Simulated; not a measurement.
Input

```yaml
crystal:
  lattice:
    - [6.1233284525, 0.0, 0.0]
    - [0.0, 6.1233284525, 0.0]
    - [0.0, 0.0, 6.1233284525]
  atoms:
    - { symbol: Sb, position: [0.0, 1.0, 0.0] }
    - { symbol: Sb, position: [0.5, 0.5, 0.5] }
    - { symbol: Sb, position: [0.25, 0.0, 0.5] }
    - { symbol: Sb, position: [0.75, 0.0, 0.5] }
    - { symbol: Sb, position: [0.5, 0.25, 0.0] }
    - { symbol: Sb, position: [0.5, 0.75, 0.0] }
    - { symbol: Sb, position: [1.0, 0.5, 0.25] }
    - { symbol: Sb, position: [1.0, 0.5, 0.75] }
hamiltonian:
  xc: rpbe
  pseudopotentials:
    kind: paw
    paw:
      Sb: "pseudopotentials/Sb.paw"
basis:
  ecutwfc: 420
  fft_grid_basis: typed
kpoints:
  mp_grid: { grid: [6, 6, 6], shift: [0, 0, 0] }
magnetization:
  spin_polarized: false
scf:
  occupations: { method: fermi_dirac, width: 0.1 }
```

Output

```
Engine: dft, aarch64-unknown-linux-gnu
Pseudopotentials: kind: paw
Pseudopotential: Sb, paw, valence charge 15, recommended cutoff 420 eV (normal) 
Functional definition: RPBE
  parameter kappa = 0.804
  parameter beta = 0.06672455060314922
  exchange = rpbe_x(kappa = kappa, mu = beta*pi^2/3)
  correlation = pbe_c(beta = beta)
Crystal: 8 atoms, lattice volume = 229.595 Å³
Basis set: ecut = 420 eV, 4457 PW (Γ)
Bands: 68, of which v1, the nominal top of the filled ones, is band 60 counted from 1 (59 counted from 0)
Symmetry: 48 space group operations
Space group: Pm-3n (ITA 223), of the structure as read, at distance tolerance 6.1e-5 Å
k-points: 20 of 216
Non-local potential: Sb, projectors of the file, l = 0: 2, l = 1: 2, l = 2: 2, l = 3: 2
PAW form: soft (Blöchl's): semilocal exchange-correlation on the pseudo side does not see the compensation charge
PAW frozen core: Sb, regenerated for the run's functional, and the local potential with it (the file was generated under x = pbe(κ = 0.804, μ = 0.2195149727645171), c = pbe(β = 0.06672455060314922))
PAW one-centre angular grid: Sb, 590 points (default); XC on 64 Gauss nodes
Initial density: superposition of atomic densities (neutral atoms: chi_scale 0, normalization atom), corrected by the library's trained network
Initial wavefunctions: pseudopotential atomic-orbital guess
Functional: x = rpbe, c = pbe(β = 0.06672455060314922)
SCF iter   1: F=—  HF=-51942.356310 eV  |F-HF|=—  |Δ(HF+E_count)|=         —  Δρ=2.81e-3  dr2=8.85e-3  ethr=1.77e-3  ⟨swp⟩=10.2  Hψ=12227  notcnv=0  defer=20
automatic band count: the SCF goes on with 76 bands, as 68 were too few: the levels above may hold too much charge
SCF iter   2: F=—  HF=-51942.349923 eV  |F-HF|=—  |Δ(HF+E_count)|=   6.39e-3  Δρ=1.26e-3  dr2=2.57e-3  ethr=7.38e-6  ⟨swp⟩=2.0  Hψ=2963  notcnv=0  defer=25
SCF iter   3: F=—  HF=-51942.349994 eV  |F-HF|=—  |Δ(HF+E_count)|=   7.09e-5  Δρ=5.34e-4  dr2=5.54e-4  ethr=2.14e-6  ⟨swp⟩=1.0  Hψ=1482  notcnv=0  defer=25
SCF iter   4: F=—  HF=-51942.350019 eV  |F-HF|=—  |Δ(HF+E_count)|=   2.57e-5  Δρ=9.47e-5  dr2=1.85e-5  ethr=4.62e-7  ⟨swp⟩=2.4  Hψ=1858  notcnv=0  defer=25
SCF iter   5: F=—  HF=-51942.349988 eV  |F-HF|=—  |Δ(HF+E_count)|=   3.09e-5  Δρ=1.43e-5  dr2=7.07e-7  ethr=1.54e-8  ⟨swp⟩=3.0  Hψ=2999  notcnv=0  defer=25
SCF iter   6: F=-51942.349988 eV  HF=-51942.349988 eV  |F-HF|=5.95e-9  |Δ(HF+E_count)|=   4.66e-8  Δρ=3.87e-6  dr2=2.64e-8  ethr=8.33e-11  ⟨swp⟩=3.1  Hψ=3876  notcnv=0
SCF 1 converged in 6 iterations: F = -51942.349988 eV  dr2 = 2.64e-8
SCF converged after 6 iterations
Free energy (F): -51942.349988 eV
Harris-Foulkes:  -51942.349988 eV  (|F-HF|=5.95e-9)
Internal energy: -51942.137047 eV  (E = F + TS)
E sigma→0 (E₀):  -51942.243517 eV
Entropy (-TS):   -0.212942 eV (-26.618 meV/atom)
Fermi energy:    10.816602 eV
--- Per-component energies (eV) ---
  E_band       = -1260.199653
  E_kinetic    = 1642.624837
  E_local      = -11918.352269  (includes V_loc(G=0)·N_el)
  E_nonlocal   = 2886.601406
  E_hartree    = 5415.577658
  E_xc         = -1105.113318
  E_vxc        = -763.157278  (∫ρ·V_xc dr)
  E_paw        = -36665.373747  (= ΣΔE_a)
  E_vpaw       = -3939.066384  (= ΣTr[D̂ρ^β])
  E_aug_tail   = -0.000011  (compensation charges beyond the density's cutoff)
  E_ewald      = -12198.023033
  E_core_change = -0.078569  (= ΣΔE_core)
  E_smearing   = -0.212942  (= −TS)
  E_closure    = 0.000000  (closes the sum)
  Σ components = -51942.349988   (vs F -51942.349988, Δ=0.00e0)
```

Command:

```sh
dft run input.yaml --threads 4 --pin off --max-ram 8192MiB --backend cpu --events-out ev --progress --plain --runs-dir out
```

On 4 threads of Arm Neoverse V1 (shared host) this took about 6.1 s of wall time and 23 s of CPU time, with 0.78 GiB at the peak.
